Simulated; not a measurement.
Theory: DFT PBE, scalar-relativistic, plane waves, PAW. All cells share a 420 eV cutoff and Γ-centred k meshes spaced at most about 0.3 Å⁻¹ (about 0.25 or finer for metals, 2π included). No spin polarisation in the final relaxations.

All energies are static (0 K, no zero-point motion). All come from trial cells, and lower structures may exist.

Question: Which of these relaxed structures of MgZn3Te4 is the lowest in energy?
A.

```
Mg Zn Te
1.0
     6.26457    0.00000    0.00000
     0.00000    6.26457    0.00000
     0.00000    0.00000    6.26457
Mg Zn Te
1 3 4
Direct
  0.00000 0.00000 0.00000
  0.00000 0.50000 0.50000
  0.50000 0.00000 0.50000
  0.50000 0.50000 0.00000
  0.25674 0.25674 0.74326
  0.25674 0.74326 0.25674
  0.74326 0.25674 0.25674
  0.74326 0.74326 0.74326
```

B.

```
Mg Zn Te
1.0
    -2.91207    2.91207    5.84734
     2.91207   -2.91207    5.84734
     2.91207    2.91207   -5.84734
Mg Zn Te
1 3 4
Direct
  0.50000 0.50000 0.00000
  0.75000 0.25000 0.50000
  0.25000 0.75000 0.50000
  0.00000 0.00000 0.00000
  0.50000 0.00000 0.50000
  0.00000 0.50000 0.50000
  0.24430 0.24430 0.00000
  0.75570 0.75570 0.00000
```

Answer: A. It has Mg and Zn ordered on zinc blende sites, space group P-43m (No. 215); the next, B, with Mg and Zn ordered on rock salt sites, space group I4/mmm (No. 139), lies 248 meV/atom higher. Counting Te atoms around Mg and Zn (those within 1.25 times the shortest such distance or 1.15 times the sum of covalent radii), the lowest has Mg 4, Zn 4 and the next has Mg 6, Zn 6.

Spin–orbit coupling, which can matter for Te, is left out. With atoms moved at random, P-43m came back. Other cells relaxed within their symmetry can be saddle points. Some types were kept out of the candidates beforehand, so the set may lack a known form.

Time and hardware: of two of the runs behind this (PBE cell relaxation; inputs of 8 atoms), the shorter needed 56 s of wall time and the longer 3.3 min, on one thread of Intel Xeon 6975P-C (Granite Rapids). Launch command: `dft run input.yaml --threads 1 --pin off --max-ram 2560MiB --backend cpu --events-out ev --progress --plain --runs-dir out`. The hosts were shared with other jobs. The program was a development build.
